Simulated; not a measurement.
## Mg started on a Hf site in monoclinic HfO2, 96 atoms, charge −2 (first site at 0.639, 0.521, 0.604 in fractions of the cell)

All numbers come from an electronic-structure code (PAW, plane waves, no spin–orbit coupling) at the single k point (¼, ¼, ¼) without its symmetry partners. The atoms were relaxed with PBEsol in a fixed cell; other functionals are single points on those atoms unless said otherwise. The valence top and gap of the host come from its small cell on a dense mesh, with the band extrema sought between the mesh points, lined up by the mean potential, PBEsol gap 3.97 eV, HSE06 gap 5.67 eV, r²SCAN gap 4.58 eV. The charge correction uses an assumed dielectric constant of 18.

Relaxed structure:

```
CELL_PARAMETERS angstrom
10.19203 0.00000 -0.02812
0.00000 10.35305 0.00000
-1.73065 0.00000 10.39827
ATOMIC_POSITIONS crystal
Hf 0.13866 0.02179 0.10425
Hf 0.13788 0.01982 0.60473
Hf 0.13897 0.52167 0.10420
Hf 0.13944 0.52109 0.60359
Hf 0.63938 0.02170 0.10362
Hf 0.63940 0.02133 0.60506
Hf 0.63870 0.52216 0.10518
Hf 0.36193 0.27136 0.14646
Hf 0.36274 0.27331 0.64458
Hf 0.36225 0.77172 0.14666
Hf 0.36795 0.76803 0.64700
Hf 0.86165 0.27308 0.14674
Hf 0.85878 0.27460 0.64652
Hf 0.86017 0.77129 0.14595
Hf 0.85778 0.76551 0.64543
Hf 0.36608 0.47805 0.39890
Hf 0.36189 0.47798 0.89585
Hf 0.36118 0.97844 0.39657
Hf 0.36260 0.97835 0.89541
Hf 0.85800 0.47979 0.39989
Hf 0.86017 0.47986 0.89354
Hf 0.86104 0.97690 0.39724
Hf 0.86161 0.97727 0.89538
Hf 0.13751 0.22924 0.35485
Hf 0.13848 0.22806 0.85309
Hf 0.13875 0.72745 0.35457
Hf 0.13898 0.72898 0.85317
Hf 0.64027 0.22845 0.35580
Hf 0.64087 0.23141 0.85321
Hf 0.63834 0.72459 0.35784
Hf 0.63909 0.72439 0.85023
Mg 0.63187 0.51557 0.59930
O 0.03512 0.16835 0.17078
O 0.03461 0.16717 0.67108
O 0.03471 0.66816 0.17037
O 0.03682 0.66834 0.67071
O 0.53634 0.16865 0.16966
O 0.53653 0.16844 0.67107
O 0.53653 0.67106 0.16895
O 0.53838 0.67032 0.67165
O 0.46398 0.41924 0.08072
O 0.45901 0.41633 0.57770
O 0.46449 0.92002 0.08036
O 0.46385 0.92057 0.58019
O 0.96528 0.41827 0.07931
O 0.96623 0.41822 0.58046
O 0.96495 0.91818 0.07975
O 0.96447 0.91580 0.57901
O 0.46464 0.32886 0.32905
O 0.46421 0.32999 0.83108
O 0.46411 0.83199 0.33011
O 0.46539 0.83128 0.83118
O 0.96373 0.33192 0.32961
O 0.96769 0.33368 0.82912
O 0.96473 0.83130 0.32897
O 0.96746 0.83396 0.82928
O 0.03506 0.08078 0.42071
O 0.03546 0.08231 0.92172
O 0.03552 0.58120 0.42061
O 0.03783 0.58131 0.92095
O 0.53571 0.08140 0.42091
O 0.53692 0.08100 0.91987
O 0.53353 0.58099 0.41410
O 0.53580 0.57999 0.92151
O 0.22409 0.37867 0.23984
O 0.22429 0.37876 0.74023
O 0.22323 0.87949 0.23961
O 0.22504 0.87808 0.74000
O 0.72282 0.37939 0.24040
O 0.72686 0.37804 0.74382
O 0.72416 0.87970 0.24008
O 0.72433 0.88002 0.74026
O 0.27672 0.12906 0.01060
O 0.27575 0.12899 0.51027
O 0.27776 0.62943 0.01033
O 0.27620 0.62897 0.50977
O 0.77720 0.13016 0.01020
O 0.77708 0.12663 0.51133
O 0.77617 0.62787 0.01197
O 0.78029 0.62973 0.50764
O 0.27605 0.12081 0.26035
O 0.27554 0.11919 0.76085
O 0.27536 0.62164 0.25955
O 0.27741 0.62004 0.76045
O 0.77698 0.12094 0.26072
O 0.77753 0.12038 0.76067
O 0.77599 0.62076 0.25965
O 0.78659 0.62713 0.76789
O 0.21875 0.37009 0.48938
O 0.22434 0.37063 0.99009
O 0.22397 0.87047 0.48906
O 0.22434 0.87117 0.99027
O 0.72661 0.36614 0.48937
O 0.72361 0.37177 0.99194
O 0.72197 0.87054 0.49075
O 0.72465 0.87036 0.98972
```

Chemical potentials μ are those of reference phases of the elements at zero temperature by the same functional (the usual solids, diamond for C, grey Sn, and the molecules H2, N2, O2, F2, Cl2, Br2 and S8).

```tsv
functional	E(defect) − E(host) − Σ nμ + q·E_VBM (eV)	monopole (eV)	alignment (eV)	formation energy at E_F = VBM (eV)	moment (μB)	wall time, shared host
PBEsol	6.89	0.44	0.47	7.80	0 (no spin)	7.5 s on NVIDIA GB200 (relaxation)
HSE06	9.23	0.44	0.50	10.17	0 (no spin)	51 s on NVIDIA GB200
r²SCAN	7.62	0.44	0.48	8.54	0 (no spin)	5.3 s on NVIDIA GB200
```

HSE06 one-electron levels near the gap (the ten most localised at most), from the host's valence top, not corrected for the charge's images:

```
level (eV)  spin  filling  atoms sharing it  element of the atom with most weight
     -0.19  both     2.00              21.2                                     O
     -0.06  both     2.00              14.1                                     O
      5.82  both     0.00              52.1                                spread
      5.92  both     0.00              57.5                                spread
```

r²SCAN one-electron levels near the gap (the ten most localised at most), from the host's valence top, not corrected for the charge's images:

```
level (eV)  spin  filling  atoms sharing it  element of the atom with most weight
     -0.18  both     2.00              21.4                                     O
     -0.07  both     2.00              14.6                                     O
      4.71  both     0.00              51.6                                spread
      4.80  both     0.00              57.4                                spread
```

All elements are taken at their own reference at once; growth conditions shift these energies, within the limits that competing phases set.

One k point and a cell of this size can leave errors of several tenths of an eV in such numbers.
